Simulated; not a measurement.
The calculation used an electronic-structure code, DFT PBE, scalar-relativistic, plane waves, PAW. All cells share a 420 eV cutoff and Γ-centred k meshes spaced at most about 0.3 Å⁻¹ (about 0.25 or finer for metals, 2π included). No spin polarisation.

These are static total energies at zero pressure.

Two relaxed structures of Ge₂F:

1.

```yaml
crystal:
  lattice:
    - [2.79222, 0.00000, 0.00000]
    - [0.00000, 2.79222, 0.00000]
    - [0.00000, 0.00000, 12.82971]
  atoms:
    - { symbol: Ge, position: [0.00000, 0.50000, 0.15046] }
    - { symbol: Ge, position: [0.00000, 0.50000, 0.65046] }
    - { symbol: Ge, position: [0.50000, 0.00000, 0.34954] }
    - { symbol: Ge, position: [0.50000, 0.00000, 0.84954] }
    - { symbol: F, position: [0.00000, 0.00000, 0.00000] }
    - { symbol: F, position: [0.50000, 0.50000, 0.50000] }
```

2.

```yaml
crystal:
  lattice:
    - [-1.45862, 2.44212, 3.64314]
    - [1.45862, -2.44212, 3.64314]
    - [1.45862, 2.44212, -3.64314]
  atoms:
    - { symbol: Ge, position: [0.71634, 0.71634, 0.00000] }
    - { symbol: Ge, position: [0.28366, 0.28366, 0.00000] }
    - { symbol: F, position: [0.00000, 0.00000, 0.00000] }
```

Question: Which would you expect to be lower, and how large is the difference?

Answer: Cell 2 is lower, by 99 meV/atom. Cell 1 has space group P4_2/nmc (No. 137), 16.7 Å³/atom and no gap on its mesh; cell 2 has space group Immm (No. 71), 17.3 Å³/atom and no gap. Counting F atoms around Ge (those within 1.25 times the shortest such distance or 1.15 times the sum of covalent radii; the shortest distance is added where it is long for a bond), cell 1 has Ge 2 from 2.4 Å and cell 2 has Ge 1. In cell 1, Ge is surrounded by 2 F at 2.38 Å; F is surrounded by 4 Ge at 2.38 Å and 4 F at 2.79 Å. In cell 2, Ge is surrounded by 1 F at 2.07 Å; F has 2 Ge at 2.07 Å. Both come from invented guesses.

Weakly bound directions are ill-defined at this level, which has no dispersion term (P4_2/nmc), and this can change margins and order among such cells. In Immm an odd number of electrons in the primitive cell allows no gap without spin; a larger cell or a magnetic state could open one. Cells relaxed within their symmetry can be saddle points.
